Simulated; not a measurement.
All cells: G0W0@PBE, full frequency by contour deformation, hard PAW set made for 700 eV, band sums completed; response cutoff 200 eV, empty bands to 110 eV before completion, primitive cells on a 4×4×4 mesh, no spin-orbit coupling. Band edges are those of the mesh. The build that completes the sums treats q → 0 its own way. The mesh is coarse, the sums aren't at the basis limit and many cells are compressed or hypothetical, so the values aren't those of the ambient crystals.

Problem. Order these cells by the G0W0 gap between the Kohn-Sham band edges, smallest first.
A.
```xyz
2
Lattice="0.0000 2.8000 2.8000 2.8000 0.0000 2.8000 2.8000 2.8000 0.0000" Properties=species:S:1:pos:R:3 pbc="T T T"
Al    0.0000    0.0000    0.0000
As    1.4000    1.4000    1.4000
```
B.
```
CELL_PARAMETERS angstrom
1.45715 0.84129 4.56767
-1.45715 0.84129 4.56767
0.00000 -1.68257 4.56767
ATOMIC_POSITIONS crystal
Rh 0.00000 0.00000 0.00000
Li 0.50000 0.50000 0.50000
O 0.25000 0.25000 0.25000
O 0.75000 0.75000 0.75000
```
C.
```yaml
crystal:
  lattice:
    - [0.00000, 2.43663, 2.43663]
    - [2.43663, 0.00000, 2.43663]
    - [2.43663, 2.43663, 0.00000]
  atoms:
    - { symbol: Sn, position: [0.00000, 0.00000, 0.00000] }
    - { symbol: O, position: [0.25000, 0.25000, 0.25000] }
    - { symbol: O, position: [0.75000, 0.75000, 0.75000] }
```
D.
```
C
1.0
     0.00000    1.78350    1.78350
     1.78350    0.00000    1.78350
     1.78350    1.78350    0.00000
C
2
Direct
  0.00000 0.00000 0.00000
  0.25000 0.25000 0.25000
```
E.
```yaml
crystal:
  lattice:
    - [0.00000, 2.74543, 2.74543]
    - [2.74543, 0.00000, 2.74543]
    - [2.74543, 2.74543, 0.00000]
  atoms:
    - { symbol: Ca, position: [0.00000, 0.00000, 0.00000] }
    - { symbol: S, position: [0.50000, 0.50000, 0.50000] }
```

Solution. A (2.16 eV), B (2.89 eV), C (3.16 eV), E (3.83 eV), D (6.03 eV).

This ran on a trial build of the method. Model cells at fixed atoms, which needn't be the relaxed known crystals. The mesh overscreens AlAs strongly, which shrinks the G0W0 correction.
